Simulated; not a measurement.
The calculation used an electronic-structure code, DFT PBE, scalar-relativistic, plane waves, PAW. All cells share a 420 eV cutoff and Γ-centred k meshes spaced at most about 0.3 Å⁻¹ (about 0.25 or finer for metals, 2π included). No spin polarisation.

Each guess is relaxed in cell and atoms at zero pressure, on a coarse mesh first where it starts far from rest and then on a converged one. The steps can't lower the symmetry of the start, but it can rise. Energies are static (0 K, no zero-point motion).

Two unrelaxed guesses for SrAl3O2:

A.

```yaml
crystal:
  lattice:
    - [4.96182, 0.00000, 0.00000]
    - [-2.48091, 4.29706, 0.00000]
    - [0.00000, 0.00000, 4.89285]
  atoms:
    - { symbol: Sr, position: [0.00000, 0.00000, 0.50000] }
    - { symbol: Al, position: [0.50000, 0.00000, 0.50000] }
    - { symbol: Al, position: [0.00000, 0.50000, 0.50000] }
    - { symbol: Al, position: [0.50000, 0.50000, 0.50000] }
    - { symbol: O, position: [0.33333, 0.66667, 0.00000] }
    - { symbol: O, position: [0.66667, 0.33333, 0.00000] }
```

B.

```yaml
crystal:
  lattice:
    - [5.64566, 0.00000, 0.00000]
    - [-2.82283, 4.88928, 0.00000]
    - [0.00000, 0.00000, 3.30978]
  atoms:
    - { symbol: Sr, position: [0.00000, 0.00000, 0.50000] }
    - { symbol: Al, position: [0.00000, 0.50000, 0.00000] }
    - { symbol: Al, position: [0.50000, 0.50000, 0.00000] }
    - { symbol: Al, position: [0.50000, 0.00000, 0.00000] }
    - { symbol: O, position: [0.66667, 0.33333, 0.50000] }
    - { symbol: O, position: [0.33333, 0.66667, 0.50000] }
```

Question: Do they relax into the same structure? If not, which is lower?

Answer: No. B ends lower, by 0.58 eV/atom. A: P6/mmm at 17.4 Å³/atom → P6/mmm at 17.3 Å³/atom; B: P6/mmm at 15.2 Å³/atom → P6/mmm at 15.2 Å³/atom. Counting O atoms around Al and Sr (those within 1.25 times the shortest such distance or 1.15 times the sum of covalent radii; the shortest distance is added where it is long for a bond), the end of A has Sr 12 from 3.9 Å, Al 4 from 2.4 Å and the end of B has Sr 6, Al 4 from 2.4 Å. End of A. Conventional cell: a = 6.222 Å, c = 3.103 Å. Sr has 2 Sr at 3.10 Å and 6 Al at 3.11 Å; around Al lie 4 O at 2.37 Å, 6 Al at 3.10–3.11 Å and 2 Sr at 3.11 Å; O has 6 Al at 2.37 Å. End of B. Conventional cell: a = 5.329 Å, c = 3.709 Å. Sr is surrounded by 6 O at 3.08 Å, 12 Al at 3.25 Å and 2 Sr at 3.71 Å; around Al lie 4 O at 2.41 Å, 4 Al at 2.66 Å and 4 Sr at 3.25 Å; around O lie 6 Al at 2.41 Å, 3 Sr at 3.08 Å and 3 O at 3.08 Å.

Ends held by symmetry can be saddle points. Neither end is the lowest form computed: that has space group P-3m1 (No. 164) and lies 0.41 eV/atom below the better end. In P6/mmm at 15.2 Å³/atom, P6/mmm at 17.3 Å³/atom an odd number of electrons in the primitive cell allows no gap without spin; a larger cell or a magnetic state could open one. A magnetic state wasn't ruled out in cells without spin, among them P6/mmm at 15.2 Å³/atom, P6/mmm at 17.3 Å³/atom. Some types were kept out of the candidates beforehand, so the set may lack a known form.
